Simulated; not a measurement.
**Bi2Te3-type Th2S3**

Computed with an electronic-structure code (plane waves, PAW, 420 eV cutoff): PBE, scalar-relativistic, no spin polarisation, 8×8×8 k-mesh, Gaussian smearing of 0.05 eV; PAW files: the program's generated set soft_2.

```cif
data_structure
_symmetry_space_group_name_H-M 'R-3m:H'
_symmetry_Int_Tables_number 166
_cell_length_a 4.1106
_cell_length_b 4.1106
_cell_length_c 30.8879
_cell_angle_alpha 90.000
_cell_angle_beta 90.000
_cell_angle_gamma 120.000
_cell_volume 452.00
loop_
_atom_site_label
_atom_site_type_symbol
_atom_site_symmetry_multiplicity
_atom_site_Wyckoff_symbol
_atom_site_fract_x
_atom_site_fract_y
_atom_site_fract_z
_atom_site_occupancy
Th1 Th 6 c 0.66667 0.33333 0.72077 1
S1 S 3 a 0.00000 0.00000 0.00000 1
S2 S 6 c 0.33333 0.66667 0.89908 1
```

This is a trial structure made by placing the elements on a prototype's sites, so it needn't be the stable form.

The cell is relaxed to zero pressure at this level.

The run used a cell of 5 atoms; the mesh refers to it.

```json
{
 "Volume": "30.13 Å³/atom",
 "Formation energy from the elements (0 K, uncorrected)": "-1.84 eV/atom"
}
```

Q: Fill in the f electrons (orthogonalised atomic orbitals) (PBE).

A: Th 0.68.

Q: Estimate the band gap at this level of theory (PBE).

A: zero (metallic).

Q: What does PBE give for the Bader charges?

A: Th 1.96; S -1.59, -1.17 e.

A formal count (Th⁴⁺, S²⁻) leaves 2 electrons a formula unit beyond the anions' closed shells. They go into the bands above the anion p states, which fits the metal found.

Scalar-relativistic only: spin–orbit splittings of the heavy atoms' levels are missing. The structure is built of weakly bound layers, and this functional has no dispersion term, so their spacing and all that hangs on it (volume, the soft elastic constants, low modes, dielectric constants) are poorly given.

Wall time of the runs with 5 atoms in the input, where recorded: PBE single point, 80 s; PBE fixed-volume relaxation (7 runs), 71 to 99 s each. They ran on 4 threads (processor not recorded). The times give a sense of scale, and aren't a controlled comparison. The program was a development build.
